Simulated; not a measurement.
Theory: DFT PBE, scalar-relativistic, plane waves, PAW. All cells share a 420 eV cutoff and Γ-centred k meshes spaced about 0.3 Å⁻¹ or finer (0.25 for metals, 2π included). No spin polarisation.

These are static total energies at zero pressure.

Compare these two cells of BiSbS₄, each relaxed at this level.

A.

```yaml
crystal:
  lattice:
    - [-3.19340, 3.19340, 7.36041]
    - [3.19340, -3.19340, 7.36041]
    - [3.19340, 3.19340, -7.36041]
  atoms:
    - { symbol: Sb, position: [0.00000, 0.00000, 0.00000] }
    - { symbol: Sb, position: [0.75000, 0.25000, 0.50000] }
    - { symbol: Bi, position: [0.25000, 0.75000, 0.50000] }
    - { symbol: Bi, position: [0.50000, 0.50000, 0.00000] }
    - { symbol: S, position: [0.65177, 0.09605, 0.92490] }
    - { symbol: S, position: [0.17114, 0.72686, 0.07509] }
    - { symbol: S, position: [0.90395, 0.82886, 0.55572] }
    - { symbol: S, position: [0.27314, 0.34823, 0.44428] }
    - { symbol: S, position: [0.57886, 0.52314, 0.42490] }
    - { symbol: S, position: [0.84605, 0.42114, 0.94428] }
    - { symbol: S, position: [0.09823, 0.15395, 0.57510] }
    - { symbol: S, position: [0.47686, 0.90177, 0.05572] }
```

B.

```yaml
crystal:
  lattice:
    - [6.37751, 0.00000, 0.00000]
    - [0.00000, 6.96990, 0.00000]
    - [-1.12330, 0.00000, 6.71309]
  atoms:
    - { symbol: Sb, position: [0.00000, 0.85102, 0.75000] }
    - { symbol: Sb, position: [0.00000, 0.14898, 0.25000] }
    - { symbol: Bi, position: [0.50000, 0.68583, 0.25000] }
    - { symbol: Bi, position: [0.50000, 0.31417, 0.75000] }
    - { symbol: S, position: [0.76163, 0.57743, 0.59581] }
    - { symbol: S, position: [0.23837, 0.57743, 0.90419] }
    - { symbol: S, position: [0.23594, 0.91327, 0.48190] }
    - { symbol: S, position: [0.76406, 0.91327, 0.01810] }
    - { symbol: S, position: [0.23837, 0.42257, 0.40419] }
    - { symbol: S, position: [0.76163, 0.42257, 0.09581] }
    - { symbol: S, position: [0.23594, 0.08673, 0.98189] }
    - { symbol: S, position: [0.76406, 0.08673, 0.51811] }
```

Problem. Which is lower in energy, and by how much?

Solution. They are level within the accuracy (1 meV/atom apart, with B the lower in these runs). A has Sb and Bi ordered on fluorite sites, space group I4_1/a (No. 88), 25.0 Å³/atom and a gap of 0.43 eV on its mesh; B has space group P2/c (No. 13), 24.9 Å³/atom and a gap of 0.27 eV. Counting S atoms around Bi and Sb (those within 1.25 times the shortest such distance or 1.15 times the sum of covalent radii, 1.27 where that leaves under three), A has Bi 8, Sb 4 and B has Bi 6, Sb 6. Both come from trial cells of a structure search, whose lowest cell (P2/m, 29.1 Å³/atom) lies 78 meV/atom below the lower of the two.

These runs have no spin–orbit coupling, which can matter for Bi and Sb. Kohn–Sham gaps at this level usually fall short of measured ones. The missing spin–orbit coupling can work the other way here. Small gaps are read on the mesh alone, and bands can cross between its points. Cells relaxed within their symmetry can be saddle points. Some structure types and database cells were kept out of the candidates from the start, so a known form may be missing.

Time and hardware: 3 of the runs behind this (PBE cell relaxation; inputs of 6 to 12 atoms) took 2 to 18 min of wall time each, on one thread of AMD EPYC (Zen 3). Launch command: `dft run input.yaml --threads 1 --pin off --max-ram 2560MiB --backend cpu --events-out ev --progress --plain --runs-dir out`. The hosts were shared, and the program was a development build.
